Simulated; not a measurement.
## Two states of CrHgF$_{6}$

```
CELL_PARAMETERS angstrom
5.14692 0.00000 0.00000
2.52134 -4.44973 0.00000
0.00000 0.00000 20.32757
ATOMIC_POSITIONS crystal
F 0.12150 0.42737 0.41925
F 0.43797 0.80509 0.41815
F 0.79508 0.11779 0.42018
F 0.11757 0.81904 0.51388
F 0.81519 0.42350 0.52139
F 0.43193 0.12853 0.51724
Cr 0.12144 0.10688 0.46832
Hg 0.79731 0.79651 0.58185
```

The numbers come from plane-wave PAW DFT: r2SCAN, dipole correction along c, 500 eV, 4×4×1 (shifted by 0.5, 0.5, 0 steps) k points, fermi-dirac occupations (width 0.1 eV). Nothing was relaxed.

State A: no moments (no spin polarisation). State B: Cr7 up (collinear spin).

**Question.** Which state is lower, and how do they differ?

**Answer.** State B is lower by 100.1 meV an atom at zero smearing; in free energy at this smearing B lies -89.2 meV an atom from A.

```
state  free energy (meV/atom)  largest moment in a small sphere (μB)  net moment (μB/cell)  gap on mesh (eV)  pressure (GPa)  largest force (eV/Å)
    A                    89.2                                   0.00                  0.00              0.17            -2.2                  6.23
    B                     0.0                                   1.34                  2.00              0.26            -1.9                  6.83
```

Origin: a slab in vacuum, so it need not be a known compound. Caveats: the exchange-correlation potential is rough where the density is thin; semilocal functionals often miss the gap of such magnets; the k mesh is coarse if the cell is a metal; atoms or cell far from equilibrium; the gap is not wide against the smearing; stress is the mean over slab and vacuum.

Cost: of two timed runs behind this (inputs of 8 atoms), the shorter took 70 s of wall time and the longer 3.3 min, on one thread (processor not recorded). The program was a development build.
